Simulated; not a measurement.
Below is a relaxed structure of Y₃F. The cell was found from a structure generator's guess, not taken from experiment.

All numbers below come from DFT PBE, scalar-relativistic, plane waves, PAW. Cutoff 420 eV, Γ-centred mesh, Gaussian smearing, no spin polarisation.

```yaml
crystal:
  lattice:
    - [6.26665, 0.00000, 0.00000]
    - [-3.13333, 5.42708, 0.00000]
    - [0.00000, 0.00000, 3.36199]
  atoms:
    - { symbol: Y, position: [0.50000, 0.00000, 0.00000] }
    - { symbol: Y, position: [0.00000, 0.50000, 0.00000] }
    - { symbol: Y, position: [0.50000, 0.50000, 0.00000] }
    - { symbol: F, position: [0.00000, 0.00000, 0.00000] }
```

Energies over the elements count from the elements' standard structures at the same level (F₂ as a molecule), with no fitted energy shifts.

Question: Find its symmetry and describe it.

Answer: P6/mmm (No. 191). Conventional cell: a = 6.267 Å, c = 3.362 Å. Around Y lie 2 F at 3.13 Å, 4 Y at 3.13 Å and 2 Y at 3.36 Å; F has 6 Y at 3.13 Å and 2 F at 3.36 Å.

Question: How far does it lie from the elements in energy?

Answer: −0.09 eV/atom.

Question: Is it a metal?

Answer: Yes, bands cross the Fermi level on the 9×9×14 mesh.

The last run used a 9×9×14 mesh (in the run's order of axes) for its 4-atom cell and Gaussian smearing of 0.10 eV. The cell is a metal run without spin; a magnetic state may lie lower. A structure relaxed within its symmetry needn't be a true minimum. Another cell of Y3F relaxed alike, in Pm-3m, lies 63 meV/atom lower, so this cell isn't the stable form at this level.

Wall-clock times with 4 atoms in the input, where recorded: PBE single point, 3.9 s; PBE cell relaxation (4 runs), 6.1 to 91 s each. They ran on one thread of Intel Xeon Platinum 8375C (Ice Lake). Launch command: `dft run input.yaml --threads 1 --pin off --max-ram 2048MiB --backend cpu --events-out ev --progress --plain --runs-dir out`. Each time covers all that its run computed. The hosts were shared, and the program was a development build.
